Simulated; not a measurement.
Runs of the program on CoS. All rows change the cell; the cell of one of them follows. The structure is cubic, space group Pm-3m (No. 221). The conventional cell has a = 3.110 Å, b = 3.110 Å, c = 3.110 Å, α = 90.00°, β = 90.00°, γ = 90.00°. Co (site symmetry m-3m) has 8 S at 2.69 Å as nearest neighbours. Around S (site symmetry m-3m) lie 8 Co at 2.69 Å. Measurements of this composition are mostly on another form, of space group No. 194.

| level | spin | U | k mesh | gap on the mesh (eV) | pressure (GPa) | moment (μB) |
| --- | --- | --- | --- | --- | --- | --- |
| LDA+U | collinear, ferrimagnetic start | Co d U = 6 eV | 4 × 4 × 6 | none | -5.9 | (a) |
| LDA+U | collinear, antiferromagnetic start | Co d U = 6 eV | 4 × 4 × 6 | none | -5.9 | 0.00 |
| PBEsol+U | collinear, antiferromagnetic start | Co d U = 7 eV | 4 × 4 × 6 | none | 0.9 | 0.00 |
| LDA+U | collinear, antiferromagnetic start | Co d U = 5 eV | 5 × 5 × 5 | 0.17 | -11.1 | 0.00 |

Alike in all rows: task single point; potentials or basis built-in PAW; cell another cell of the same crystal, with 4 atoms; cutoff (eV) 420; smearing gaussian 0.05 eV.

**Question.** Estimate the missing entries.

**Answer.** (a) 0.12.

Caveats: the magnetic or orbital state may not be the lowest; the PAW data sets come from PBE, with cores solved anew for the run's functional, which leaves a small shift of forces and pressure; odd divisions of the mesh miss points on the zone boundary, where band edges often lie, so the gap on the mesh can be too wide (some runs).

A k mesh can miss the band edges.

A gap of «none» marks a metal or a gap under the smearing width.

Wall times with 4 atoms in the input: PBEsol+U single point, 11 s; LDA+U single point (3 runs), 8.7 to 24 s each. They ran on 2 threads of Intel Xeon at 2.7 GHz. Launch command: `dft run input.yaml --threads 2 --pin off --max-ram 5632MiB --backend cpu --events-out ev --progress --plain --runs-dir out`. This isn't a like-for-like benchmark. The hosts were shared with other jobs. The program was a development build.
